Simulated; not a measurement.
Runs of the program on Ga. The structure is cubic, space group Pm-3m (No. 221). The conventional cell has a = 2.716 Å, b = 2.716 Å, c = 2.716 Å, α = 90.00°, β = 90.00°, γ = 90.00°. Ga (site symmetry m-3m) has 6 Ga at 2.72 Å as nearest neighbours. The cell was built by a generator and needn't be a form met in nature.

```csv
task,level,spin,cell,k mesh,cutoff (eV),points for each segment of the path,gap on the mesh (eV),pressure (GPa),relaxed volume (Å³/atom)
band structure,r2SCAN,"SOC, no magnetisation",as given,7 × 7 × 7,500,14,none,-3.7,-
relaxation of cell and atoms,RPBE+D4,off,relaxed,10 × 10 × 10,420,-,none,0.0,(a)
relaxation of cell and atoms,PBEsol+D3(BJ),off,relaxed,10 × 10 × 10,420,-,none,0.0,17.95
relaxation of cell and atoms,PBEsol+D4,off,relaxed,10 × 10 × 10,420,-,none,0.0,(b)
relaxation of cell and atoms,RPBE+D3(BJ),off,relaxed,10 × 10 × 10,420,-,none,0.0,15.74
```

Alike in all rows: potentials or basis built-in PAW; smearing fermi-dirac 0.05 eV.

Fill in the values left out.

(a) 18.24; (b) 18.04.

Caveats: the PAW data sets come from PBE, with cores solved anew for the run's functional, which leaves a small shift of forces and pressure; the plane-wave basis is chosen anew once the cell has moved, so the energies of steps on either side of that aren't comparable (some runs); pairwise dispersion overbinds metals, which lowers pressure and volume (some runs); the volume moved by over 15 % (some runs).

A k mesh can miss the band edges, and rows without SOC leave out spin-orbit coupling on Ga.

A gap of «none» marks a metal or a gap under the smearing width.

Runs at the PBE level aren't shown here.

Wall times: PBEsol+D3(BJ) cell relaxation, 3.8 s; RPBE+D3(BJ) cell relaxation, 4.1 s; PBEsol+D4 cell relaxation, 4.3 s; RPBE+D4 cell relaxation, 4.3 s; r2SCAN band structure with spin-orbit coupling, 8.4 s. They ran on 2 threads of Arm Neoverse V1. Launch command: `dft run input.yaml --threads 2 --pin off --max-ram 5632MiB --backend cpu --events-out ev --progress --plain --runs-dir out`. Each time covers all that its run computed. The hosts were shared, so the times are rough. The program was a development build.
